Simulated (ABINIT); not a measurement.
Runs of ABINIT 10.8.3 (patched build) on ReS2. It takes space group P4/mmm (No. 123, tetragonal). Conventional cell: a = 4.113 Å, b = 4.113 Å, c = 2.942 Å, α = 90.00°, β = 90.00°, γ = 90.00°. Re (site symmetry 4/mmm) has 8 S at 2.53 Å as nearest neighbours. S (site symmetry mmm) has 4 Re at 2.53 Å as nearest neighbours. The cell was built by a generator and needn't be a form met in nature.

```tsv
U	gap on the mesh (eV)	pressure (GPa)
Re d U = 4 eV	none	(b)
Re d U = 0 eV	none	-8.0
Re d U = 2 eV	none	(a)
Re d U = 8 eV	none	-1.2
Re d U = 6 eV	none	-5.6
```

Alike in all rows: task projected density of states; level LDA+U; potentials or basis JTH PAW PBE v2.0; no spin polarisation; cell as given; k mesh 7 × 7 × 9; cutoff (eV) 599; smearing fermi-dirac 0.05 eV.

Estimate the missing entries.

(a) -7.5; (b) -6.9.

Caveats: the PAW data sets were made with another functional, which shifts forces and pressure a little; U without spin polarisation on a metal has little footing.

A k mesh can miss the band edges, and the runs leave out spin-orbit coupling on Re.

A gap of «none» marks a metal or a gap under the smearing width.

Run times: 5 timed runs behind this (inputs of 3 atoms) needed 6 to 6.2 min of wall time each (median 6 min), on one thread of Arm Neoverse V2. Launch command: `abinit run.abi > log 2>&1`. The hosts were shared with other jobs, which can slow a run.
